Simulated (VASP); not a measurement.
# KBr: spectrum averaged over shifted meshes

KBr, Fm-3m (no. 225), 2 atoms in the cell. PBE, BSE with a model dielectric function, averaged over shifted meshes; PAW potentials Br_GW, K_sv_GW (PBE set).

Shifts along each reciprocal axis: 2; k mesh of the G0W0 step: 4 × 4 × 4.

## Input

INCAR.step1:
```
PREC = Accurate ; ENCUT = 250
ISMEAR = 0 ; SIGMA = 0.02
EDIFF = 1E-8 ; LASPH = T
KPAR = 4 ; LWAVE = F
LCHARG = F ; LEPSILON = T
LRPA = T
```

INCAR.step2, as INCAR.step1 but for:
```
- LWAVE = F
- LEPSILON = T
- LRPA = T
+ LWAVE = T
```

INCAR.step3, as INCAR.step2 but for:
```
- EDIFF = 1E-8
+ EDIFF = 1E-7
+ ALGO = Exact
+ NELM = 1
+ LOPTICS = T
+ ISTART = 1
+ NBANDS = 68
+ NEDOS = 2000
```

INCAR.step4:
```
PREC = Accurate ; ENCUT = 250
ISMEAR = 0 ; SIGMA = 0.02
LASPH = T ; KPAR = 4
LWAVE = T ; LCHARG = F
ALGO = EVGW0 ; NELMGW = 1
ISTART = 1 ; NBANDS = 68
ENCUTGW = 120 ; NOMEGA = 96
OMEGAMAX = 20 ; NBANDSGW = 24
PRECFOCK = Fast
```

INCAR.step5:
```
PREC = Accurate ; ENCUT = 250
ISMEAR = 0 ; SIGMA = 0.02
EDIFF = 1E-7 ; LASPH = T
KPAR = 4 ; LWAVE = T
LCHARG = F ; LOPTICS = T
LPEAD = F ; ISYM = -1
NBANDS = 20
```

INCAR.step6:
```
PREC = Accurate ; ENCUT = 250
ISMEAR = 0 ; SIGMA = 0.02
EDIFF = 1E-7 ; LASPH = T
KPAR = 4 ; LWAVE = F
LCHARG = F ; ALGO = TDHF
NBANDS = 20 ; NBANDSO = 4
NBANDSV = 4 ; IBSE = 3
LHARTREE = T ; LADDER = T
LFXC = F ; LHFCALC = T
LMODELHF = T ; AEXX = 0.4251
HFSCREEN = 1.33 ; SCISSOR = 2.319
ENCUTGW = 120 ; PRECFOCK = Fast
ANTIRES = 0 ; OMEGAMAX = 25
CSHIFT = 0.15 ; NOMEGA = 1000
ISTART = 1 ; ISYM = -1
BSEPREC = High
```

KPOINTS.step1:
```
k-points
0
Gamma
  10 10 10
```

KPOINTS.step2:
```
k-points
0
Gamma
  4 4 4
```

KPOINTS.step5:
```
Shifted mesh
0
Gamma
  6 6 6
  0.000000 0.000000 0.000000
```

KPOINTS.step7:
```
Shifted mesh
0
Gamma
  6 6 6
  0.500000 0.000000 0.000000
```

KPOINTS.step9:
```
Shifted mesh
0
Gamma
  6 6 6
  0.500000 0.500000 0.000000
```

POSCAR:
```
KBr
1.0
    0.0000000000      3.3000000000      3.3000000000
    3.3000000000      0.0000000000      3.3000000000
    3.3000000000      3.3000000000      0.0000000000
Br K
1 1
Direct
    0.5000000000      0.5000000000      0.5000000000
    0.0000000000      0.0000000000      0.0000000000
```

Commands (each step's output is kept before the next begins):
```
cat potpaw_PBE.64/Br_GW/POTCAR potpaw_PBE.64/K_sv_GW/POTCAR > POTCAR
cp INCAR.step1 INCAR
cp KPOINTS.step1 KPOINTS
mpirun -np 4 vasp_std > vasp.out
rm WAVECAR CHG
cp INCAR.step2 INCAR
cp KPOINTS.step2 KPOINTS
mpirun -np 4 vasp_std > vasp.out
cp INCAR.step3 INCAR
mpirun -np 4 vasp_std > vasp.out
cp INCAR.step4 INCAR
mpirun -np 4 vasp_std > vasp.out
rm W*.tmp WAVECAR CHG WAVEDER
cp INCAR.step5 INCAR
cp KPOINTS.step5 KPOINTS
mpirun -np 4 vasp_std > vasp.out
cp INCAR.step6 INCAR
mpirun -np 4 vasp_std > vasp.out
rm WAVECAR CHG WAVEDER
cp INCAR.step5 INCAR
cp KPOINTS.step7 KPOINTS
mpirun -np 4 vasp_std > vasp.out
cp INCAR.step6 INCAR
mpirun -np 4 vasp_std > vasp.out
rm WAVECAR CHG WAVEDER
cp INCAR.step5 INCAR
cp KPOINTS.step9 KPOINTS
mpirun -np 4 vasp_std > vasp.out
cp INCAR.step6 INCAR
mpirun -np 4 vasp_std > vasp.out
```

## Result

- ε at zero frequency, electronic: 2.12
- Refractive index at 633 nm: 1.48

One row for each shifted mesh, with its weight in the average:

| Settings | Weight | ε at zero frequency | Mean energy of the absorption, weighted by Im ε (eV) | Time (s) |
|---|---|---|---|---|
| shift 0/2 0/2 0/2 | 1 | 2.11 | 8.26 | 39 |
| shift 1/2 0/2 0/2 | 4 | 2.11 | 8.26 | 40 |
| shift 1/2 1/2 0/2 | 3 | 2.12 | 8.27 | 40 |

Dielectric function, mean of the diagonal:

| Energy (eV) | Real part | Imaginary part |
|---|---|---|
| 0.5 | 2.12 | 0.00 |
| 1.0 | 2.14 | 0.01 |
| 1.5 | 2.16 | 0.01 |
| 2.0 | 2.20 | 0.01 |
| 2.5 | 2.26 | 0.02 |
| 3.0 | 2.33 | 0.03 |
| 3.5 | 2.44 | 0.04 |
| 4.0 | 2.59 | 0.06 |
| 4.5 | 2.82 | 0.09 |
| 5.0 | 3.22 | 0.17 |
| 5.5 | 4.14 | 0.56 |
| 6.0 | 2.04 | 4.08 |
| 6.5 | 2.56 | 1.95 |
| 7.0 | 2.93 | 2.50 |
| 7.5 | 0.07 | 5.51 |
| 8.0 | 0.46 | 2.06 |
| 8.5 | 0.81 | 1.68 |
| 9.0 | 0.69 | 1.69 |
| 9.5 | 1.02 | 1.49 |
| 10.0 | 1.49 | 2.35 |
| 10.5 | -0.70 | 2.86 |
| 11.0 | -1.03 | 1.40 |
| 11.5 | -0.81 | 0.65 |
| 12.0 | -0.43 | 0.23 |

The mean energy covers the spectrum up to 12 eV.

AEXX = 0.4251 is one over the ε of the first step (2.4), and HFSCREEN = 1.33 comes from the density of valence electrons; SCISSOR = 2.319 eV is the gap of the G0W0 step less the Kohn-Sham gap.

Limits: The scissor comes from a small G0W0 step, so absolute energies aren't converged; the pairs hold 4 valence and 4 conduction bands, and what lies beyond is missing from ε.

VASP 6.6.1 took 299 s on 4 cores (Intel Xeon Platinum 8375C @ 2.90GHz (Ice Lake)), a shared host.
